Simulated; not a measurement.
**Polymorphs of Al5As**

The calculation used DFT PBE, scalar-relativistic, plane waves, PAW. All cells share a 420 eV cutoff and Γ-centred k meshes spaced at most about 0.3 Å⁻¹ (about 0.25 or finer for metals, 2π included). No spin polarisation.

Formation energies are uncorrected and refer to the elements' standard structures at the same level.

All energies are static (0 K, no zero-point motion). The comparison covers the computed candidates alone. The k mesh leaves some 4 meV/atom of noise in the energy of each metallic cell. The reference form of As is held partly by dispersion forces, which this level lacks.

Invented guesses were relaxed alike, and ends that match in structure were merged. ΔE counts from the first row. Coordination counts Al atoms around As (those within 1.25 times the shortest such distance or 1.15 times the sum of covalent radii, 1.27 where that leaves under three; the shortest distance is added where it exceeds 1.18 times the sum of covalent radii; a slash parts the counts of unlike sites). The ends were matched against large subsets of the Crystallography Open Database and the Materials Project, so a missing match doesn't prove that a structure is unreported.

```
#                         reached from  type and space group  atoms  Å³/atom      coordination  ΔE (meV/atom)  gap on mesh (eV)  in databases
1  a cell proposed by chemical analogy         Pmm2 (No. 25)     12     19.3            As 4/6              0              0.00      no match
2  a cell proposed by chemical analogy      P6_322 (No. 182)     12     17.0  As 12 from 2.9 Å             91              0.00      no match
3                    HfPd5 type (Cmmm)         Cmmm (No. 65)      6     17.1  As 12 from 2.8 Å             95              0.00      no match
4  a cell proposed by chemical analogy       P-3m1 (No. 164)      6     17.0   As 6 from 3.0 Å            100              0.00      no match
5                      Mg5Hg type (C2)            C2 (No. 5)      6     17.2             As 12            106              0.00      no match
6                    TmMg5 type (Amm2)         Amm2 (No. 38)      6     17.1  As 10 from 2.8 Å            108              0.00      no match
```

The lowest: Space group Pmm2 (No. 25), orthorhombic, a = 3.997 Å, b = 4.034 Å, c = 14.370 Å. Al on its first site is surrounded by 2 As at 2.52 Å and 4 Al at 2.72–2.82 Å; Al on its second site has 4 As at 2.47–2.54 Å, 1 Al at 3.55 Å, 8 Al at 4.00–4.10 Å and 4 Al at 4.35 Å; Al on its third site is surrounded by 8 Al at 2.71–2.85 Å and 2 As at 2.81 Å; Al on its fourth site is surrounded by 2 As at 2.65 Å and 8 Al at 2.85–2.98 Å; around As on its first site lie 4 Al at 2.47–2.52 Å; 7 more sites not described. Its energy over the elements is −0.02 eV/atom. The formation energy is too near zero to say whether this cell lies below the elements. An observed structure of this formula, if there is one, may be missing.

```xyz
12
Lattice="3.9970 0.0000 0.0000 0.0000 4.0344 0.0000 0.0000 0.0000 14.3695" Properties=species:S:1:pos:R:3 pbc="T T T"
Al    0.0000    2.0172    4.5676
Al    1.9985    0.0000    1.6036
Al    1.9985    0.0000   12.4278
Al    0.0000    2.0172   12.6837
Al    0.0000    0.0000    6.3971
Al    1.9985    0.0000    8.4794
Al    1.9985    2.0172    6.5570
Al    0.0000    2.0172    8.5460
Al    0.0000    0.0000   10.4905
Al    1.9985    2.0172   10.6233
As    1.9985    2.0172    3.0264
As    0.0000    0.0000    0.0389
```

The second: Space group P6_322 (No. 182), hexagonal, a = 5.026 Å, c = 9.332 Å. Al on a site of symmetry 2 is surrounded by 10 Al at 2.86–2.91 Å and 2 As at 2.88 Å; around Al on a site of symmetry 32 lie 9 Al at 2.86–2.90 Å and 3 As at 2.90 Å; Al on a second site of symmetry 32 is surrounded by 9 Al at 2.88–2.90 Å and 3 As at 2.90 Å; As has 12 Al at 2.88–2.90 Å. Counting Al atoms around As, the first has As 4/6 and the second has As 12 from 2.9 Å. Cells relaxed within their symmetry can be saddle points. Some candidate types were left out of the draw beforehand, so a known form may be missing.
